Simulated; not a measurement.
# Energy ranking of Ti5WC6 structures

All numbers below come from DFT PBE, scalar-relativistic, plane waves, PAW. All cells share a 420 eV cutoff and Γ-centred k meshes spaced at most about 0.3 Å⁻¹ (about 0.25 or finer for metals, 2π included). No spin polarisation.

Energies over the elements count from the elements' standard structures at the same level, with no fitted energy shifts.

Temperature and zero-point effects are left out. Larger cells and other orderings weren't all tried, so the list isn't exhaustive. The k mesh leaves some 4 meV/atom of noise in the energy of each metallic cell. These runs have no spin–orbit coupling, which can matter for W. The reference form of C is held partly by dispersion forces, which this level lacks.

Invented guesses were relaxed alike, and ends that match in structure were merged. ΔE counts from the first row. Coordination counts C atoms around Ti and W (those within 1.25 times the shortest such distance or 1.15 times the sum of covalent radii, 1.27 where that leaves under three). The ends were matched against large subsets of the Crystallography Open Database and the Materials Project, so a missing match doesn't prove that a structure is unreported.

| # | reached from | type and space group | atoms | Å³/atom | coordination | ΔE (meV/atom) | gap on mesh (eV) | in databases |
| --- | --- | --- | --- | --- | --- | --- | --- | --- |
| 1 | Ti and W ordered on rock salt sites | P-3m1 (No. 164) | 12 | 10.2 | Ti 6, W 6 | 0 | 0.00 | no match |
| 2 | Ti and W ordered on rock salt sites | P4/mmm (No. 123) | 12 | 10.2 | Ti 6, W 6 | 1 | 0.00 | no match |
| 3 | Ti and W ordered on tungsten carbide sites | P-6m2 (No. 187) | 12 | 10.7 | Ti 6, W 6 | 556 | 0.00 | no match |

The first two are tied within the noise. The first: Space group P-3m1 (No. 164), trigonal, a = 3.063 Å, c = 15.072 Å. Ti on a site of symmetry 3m is surrounded by 6 C at 2.15–2.18 Å, 9 Ti at 3.06–3.07 Å and 3 W at 3.10 Å; Ti on a second site of symmetry 3m has 6 C at 2.16–2.18 Å; Ti on a site of symmetry -3m has 6 C at 2.17 Å; around W lie 6 C at 2.17 Å, 6 W at 3.06 Å and 6 Ti at 3.10 Å; C on its first site is surrounded by 3 W at 2.17 Å and 3 Ti at 2.18 Å; 2 more sites not described. Its energy over the elements is −0.70 eV/atom. Whether it is stable depends on the other phases of the system, which aren't compared here. An observed structure of this formula, if there is one, may be missing.

```yaml
crystal:
  lattice:
    - [3.06342, 0.00000, 0.00000]
    - [-1.53171, 2.65300, 0.00000]
    - [0.00000, 0.00000, 15.07209]
  atoms:
    - { symbol: Ti, position: [0.66667, 0.33333, 0.66866] }
    - { symbol: Ti, position: [0.33333, 0.66667, 0.33134] }
    - { symbol: Ti, position: [0.66667, 0.33333, 0.16525] }
    - { symbol: Ti, position: [0.00000, 0.00000, 0.00000] }
    - { symbol: Ti, position: [0.33333, 0.66667, 0.83475] }
    - { symbol: W, position: [0.00000, 0.00000, 0.50000] }
    - { symbol: C, position: [0.33333, 0.66667, 0.58371] }
    - { symbol: C, position: [0.66667, 0.33333, 0.41630] }
    - { symbol: C, position: [0.00000, 0.00000, 0.24993] }
    - { symbol: C, position: [0.33333, 0.66667, 0.08330] }
    - { symbol: C, position: [0.66667, 0.33333, 0.91670] }
    - { symbol: C, position: [0.00000, 0.00000, 0.75007] }
```

The second: Space group P4/mmm (No. 123), tetragonal, a = 3.069 Å, c = 12.988 Å. Ti on a site of symmetry 4mm has 6 C at 2.12–2.20 Å, 8 Ti at 3.05–3.07 Å and 4 W at 3.09 Å; Ti on a second site of symmetry 4mm has 6 C at 2.15–2.19 Å; W has 6 C at 2.15–2.17 Å, 4 W at 3.07 Å and 8 Ti at 3.09 Å; C on a site of symmetry 4mm has 6 Ti at 2.12–2.17 Å; 4 more sites not described. Counting C atoms around Ti and W, the first and the second both have Ti 6, W 6. Cells relaxed within their symmetry can be saddle points.
